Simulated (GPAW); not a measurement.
Input of a GPAW 26.7.0 run:

Contents of run.py:

```python
from ase.filters import FrechetCellFilter
from ase.io import read, write
from ase.optimize import BFGS
from ase.units import GPa
from gpaw import GPAW, PW

atoms = read('POSCAR')

calc = GPAW(mode=PW(800),
            xc='MGGA_X_R4SCAN+MGGA_C_R2SCAN',
            kpts={'size': (8, 8, 7), 'gamma': True},
            occupations={'name': 'fermi-dirac', 'width': 0.05},
            nbands=19,
            convergence={'density': 1e-06, 'energy': 1e-06, 'eigenstates': 1e-10},
            maxiter=150,
            txt='gpaw.txt')
atoms.calc = calc
opt = BFGS(FrechetCellFilter(atoms, scalar_pressure=20 * GPa), trajectory='relax.traj', logfile='-')
done = opt.run(fmax=0.01, steps=40)
calc.write('gs.gpw')
write('result.traj', atoms)
print('Converged:', done)
print('Cell:', atoms.cell.cellpar().round(4))
print('Volume:', round(atoms.get_volume(), 4))
print(atoms.get_scaled_positions().round(5))
```

Contents of POSCAR:

```
CuO
1.0
    2.8363251093      0.0000000000      0.0000000000
   -1.4181625547      2.4563295981      0.0000000000
    0.0000000000      0.0000000000      2.7681127800
Cu O
1 1
Direct
    0.0000000000      0.0000000000      0.0000000000
    0.6666666667      0.3333333333      0.5000000000
```

Potentials or basis: GPAW PAW data sets (gpaw-data 1.2.1), pw.

Run with:

```bash
$ OMP_NUM_THREADS=1 python run.py
```

Problem. Predict the relaxed cell.

Solution. a = 2.750 Å, b = 2.750 Å, c = 2.618 Å, α = 90.00°, β = 90.00°, γ = 120.00°.

Problem. Predict the relaxed volume.

Solution. 8.57 Å³/atom.

Problem. Predict the space group after relaxing (to 0.05 Å).

Solution. P-6m2 (No. 187).

Final structure:
```cif
data_structure
_symmetry_space_group_name_H-M 'P 1'
_symmetry_Int_Tables_number 1
_cell_length_a 2.7498
_cell_length_b 2.7498
_cell_length_c 2.6185
_cell_angle_alpha 90.000
_cell_angle_beta 90.000
_cell_angle_gamma 120.000
_cell_volume 17.15
loop_
_atom_site_label
_atom_site_type_symbol
_atom_site_fract_x
_atom_site_fract_y
_atom_site_fract_z
_atom_site_occupancy
Cu1 Cu 0.00000 0.00000 0.00000 1
O1 O 0.66667 0.33333 0.50000 1
```

Caveat: with this Cu data set, volumes or pressures lay over 1.5 % or 2 GPa off other programs in two to four cells of ten; the real-space grid changes only in steps as the cell moves; the PAW data sets were made with another functional, which shifts forces and pressure a little; an odd number of electrons without spin polarisation forces a metal; a magnetic or distorted state may lie lower; the run has no spin polarisation.

The r4SCAN cell relaxation behind this (2 atoms in its input) took 6.5 min of wall time on one thread of Arm Neoverse V2. The host was shared with other jobs.
